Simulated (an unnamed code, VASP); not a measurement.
# ZnS in VASP and in the unnamed code

```xyz
2
Lattice="0.0000 2.3258 2.3258 2.3258 0.0000 2.3258 2.3258 2.3258 0.0000" Properties=species:S:1:pos:R:3 pbc="T T T"
Zn    0.0000    0.0000    0.0000
S     2.3258    2.3258    2.3258
```

Alike in both runs: task relaxation of cell and atoms; functional PBE; k mesh 15 × 15 × 15; occupations fermi-dirac, width 0.1 eV; no spin polarisation.

|  | VASP | unnamed code |
| --- | --- | --- |
| version | VASP 6.6.1 | unnamed code |
| potentials or method | VASP PAW PBE potentials, release 64 (Zn, S) | PAW with the unnamed code's default frozen-core files, scalar-relativistic |
| plane-wave cutoff (eV) | 600 | 420 |
| valence electrons in the cell | 18 | 18 |

|  | VASP | unnamed code | unnamed code less VASP |
| --- | --- | --- | --- |
| relaxed volume (Å³/atom) | 16.64 | 16.62 | -0.021 |
| relaxed cell length with the largest relative difference (Å) | 3.610 | 3.609 | -0.0015 |
| energy change over the relaxation (meV/atom) | -445 | -437 | +7.6 |

Caveats: the volume moved by over 15 % (VASP).

Cost of the runs:

- unnamed code: 9.7 s of wall time on 1 thread of an Intel Xeon 6975P-C (Granite Rapids), started by `dft run input.yaml --threads 1 --pin off --max-ram 3584MiB --backend cpu --events-out ev --progress --plain --runs-dir out`.

Each run was timed once on a host shared with other jobs, which can slow it. The unnamed code's time covers its whole relaxation, of 8 steps. The unnamed code was a development build. These times show the scale of the cost.
